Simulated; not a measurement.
Polymorphs of HoNbSe₃

Method: DFT PBE, scalar-relativistic, plane waves, PAW, and for the lanthanide a 4f-in-core norm-conserving potential. All cells share a 690 eV cutoff and Γ-centred k meshes spaced at most about 0.3 Å⁻¹ (about 0.25 or finer for metals, 2π included). Cells run with spin keep no moment; the others have no spin polarisation.

Energies over the elements count from the elements' standard structures at the same level, with no fitted energy shifts.

These are static total energies at zero pressure. Only the structures computed here compete, so a lower one can exist. Weakly bound directions are ill-defined at this level, which has no dispersion term (P4mm), and this can change margins and order among such cells. The reference form of Se is held partly by dispersion forces, which this level lacks.

Invented guesses were relaxed alike, and ends that match in structure were merged. ΔE counts from the first row. Coordination counts Se atoms around Ho and Nb (those within 1.25 times the shortest such distance or 1.15 times the sum of covalent radii, 1.27 where that leaves under three; a plus sign parts nearer from farther groups; the shortest distance is added where it exceeds 1.18 times the sum of covalent radii). The ends were matched against large subsets of the Crystallography Open Database and the Materials Project, so a missing match doesn't prove that a structure is unreported.

| # | reached from | type and space group | atoms | Å³/atom | coordination | ΔE (meV/atom) | gap on mesh (eV) | in databases |
| --- | --- | --- | --- | --- | --- | --- | --- | --- |
| 1 | PrBPt3 type (P4mm) | P4mm (No. 99) | 5 | 31.2 | Ho 4, Nb 1+4 | 0 | 0.00 | no match |
| 2 | RbGeI3 type (Pm-3m) | cubic perovskite, Pm-3m (No. 221) | 5 | 25.2 | Ho 12, Nb 6 | 282 | 0.00 | no match |
| 3 | random cell | P6mm (No. 183) | 5 | 29.8 | Ho 1+6, Nb 1+6 | 627 | 0.00 | no match |
| 4 | random cell | P4/mmm (No. 123) | 5 | 34.1 | Ho 8 from 3.8 Å, Nb 2 | 1026 | 0.00 | no match |

The lowest: Space group P4mm (No. 99), tetragonal, a = 4.870 Å, c = 6.577 Å. Ho is surrounded by 4 Se at 2.82 Å and 4 Nb at 3.48 Å; Nb has 1 Se at 2.35 Å, 4 Se at 2.61 Å and 4 Ho at 3.48 Å; Se on a site of symmetry 2mm has 2 Nb at 2.61 Å and 2 Ho at 2.82 Å; Se on a site of symmetry 4mm has 1 Nb at 2.35 Å. Its energy over the elements is −0.86 eV/atom. A negative formation energy is needed for stability but isn't enough: competing phases decide. An observed structure of this formula, if there is one, may be missing.

```xyz
5
Lattice="4.8700 0.0000 0.0000 0.0000 4.8700 0.0000 0.0000 0.0000 6.5771" Properties=species:S:1:pos:R:3 pbc="T T T"
Ho    0.0000    0.0000    5.2579
Nb    2.4350    2.4350    4.7757
Se    0.0000    2.4350    3.8277
Se    2.4350    2.4350    0.5465
Se    2.4350    0.0000    3.8277
```

The second: Space group Pm-3m (No. 221), cubic, a = 5.011 Å. Ho is surrounded by 12 Se at 3.54 Å; Nb is surrounded by 6 Se at 2.51 Å; Se is surrounded by 2 Nb at 2.51 Å, 4 Ho at 3.54 Å and 8 Se at 3.54 Å. Counting Se atoms around Ho and Nb, the first has Ho 4, Nb 1+4 and the second has Ho 12, Nb 6. Cells relaxed within their symmetry can be saddle points. Some candidate types were left out of the draw beforehand, so a known form may be missing.

The lanthanide is trivalent by construction, without f bands, f moments or other valences. The reference runs of the other elements, and any phases without the lanthanide, used 420 eV, which shifts energies against them by under 10 meV/atom. The lanthanide's reference is the lowest of its hcp, dhcp and fcc cells.
